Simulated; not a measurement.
The cell is an ordered 8-atom cell of LaSc3N4 on the wurtzite lattice (Pm); cell and atoms were relaxed with r2SCAN. Around Sc lie 4 N at 2.08–2.24 Å; around Sc lie 4 N at 2.06–2.20 Å; around Sc lie 4 N at 2.04–2.16 Å; around La lie 4 N at 2.31–2.53 Å; around N lie 3 Sc at 2.08–2.11 Å and 1 La at 2.40 Å; around N lie 2 Sc at 2.04–2.06 Å and 2 La at 2.31 Å; around N lie 4 Sc at 2.16–2.17 Å; around N lie 3 Sc at 2.20–2.24 Å and 1 La at 2.53 Å.

Space group Pm (No. 6). a = 5.291 Å, b = 3.682 Å, c = 6.517 Å, α = 90.00°, β = 90.32°, γ = 90.00°

| atom | site | symmetry | x | y | z |
| --- | --- | --- | --- | --- | --- |
| Sc | 1a | m | 0.0180 | 0.0000 | 0.3235 |
| Sc | 1b | m | 0.0122 | 0.5000 | 0.8482 |
| Sc | 1b | m | 0.5255 | 0.5000 | 0.1648 |
| La | 1a | m | 0.5286 | 0.0000 | 0.6614 |
| N | 1a | m | 0.6254 | 0.0000 | 0.3028 |
| N | 1b | m | 0.6227 | 0.5000 | 0.8623 |
| N | 1b | m | 0.1177 | 0.5000 | 0.1699 |
| N | 1a | m | 0.0499 | 0.0000 | 0.6670 |

4 runs of a plane-wave code on this cell differ in the functional (and in the settings that go with it). Levels are in eV from each run's valence top; v1 is the last filled band, c1 the first empty one.

Run A, mean stress -0.9 GPa (compression positive):
```tsv
point	v2	v1	c1	c2
Γ	-0.78	-0.26	3.11	3.31
Z	-0.82	-0.28	3.06	3.47
D	-0.45	-0.04	2.84	3.52
B	-0.94	-0.35	3.18	3.56
A	-1.53	-1.33	4.20	4.94
E	-0.71	0.00	4.28	4.47
```

Run B, mean stress -0.9 GPa (compression positive):
```tsv
point	v2	v1	c1	c2
Γ	-0.79	-0.26	3.83	4.02
Z	-0.83	-0.28	3.78	4.20
D	-0.46	-0.04	3.56	4.25
B	-0.94	-0.35	3.91	4.29
A	-1.55	-1.35	4.93	5.68
E	-0.71	0.00	5.01	5.21
```

Run C, mean stress +1.1 GPa (compression positive):
```tsv
point	v2	v1	c1	c2
Γ	-0.69	-0.20	2.10	2.24
Z	-0.70	-0.24	2.04	2.42
D	-0.39	-0.04	1.86	2.44
B	-0.86	-0.28	2.10	2.46
A	-1.40	-1.19	2.91	3.51
E	-0.62	0.00	3.15	3.28
```

Run D, mean stress 0.0 GPa (compression positive):
```tsv
point	v2	v1	c1	c2
Γ	-0.73	-0.22	2.42	2.61
Z	-0.76	-0.25	2.35	2.74
D	-0.40	-0.04	2.15	2.77
B	-0.91	-0.29	2.43	2.79
A	-1.45	-1.25	3.27	3.92
E	-0.66	0.00	3.50	3.64
```

Q: Match the runs to PBE, r2SCAN, HSE06, PBE0.

A: A is HSE06, B is PBE0, C is PBE, D is r2SCAN. In order of the gap: PBE 1.85, r2SCAN 2.15, HSE06 2.84, PBE0 3.56 eV. The stress vanishes for r2SCAN, which relaxed the cell.

All values are calculated for a non-magnetic cell, which may be hypothetical.

Spin-orbit coupling is left out.

The stress of a hybrid is loosely converged in these runs.

The meshes of the hybrids are coarse, so their gaps aren't converged to the digits shown.

Wall time of the runs with 8 atoms in the input: PBE band structure, 19 s; r2SCAN single point, 30 s; r2SCAN relaxation, 82 s; PBE relaxation, 1.7 min; HSE06 single point, 2 min; PBE0 single point, 2.1 min. They ran on 4 threads of Arm Neoverse V2. Launch command: `dft run input.yaml --threads 4 --pin off --max-ram 6451MiB --backend cpu --events-out ev --progress --plain --runs-dir out`. Each time covers all that its run computed. The hosts were shared with other jobs. The program was a development build.
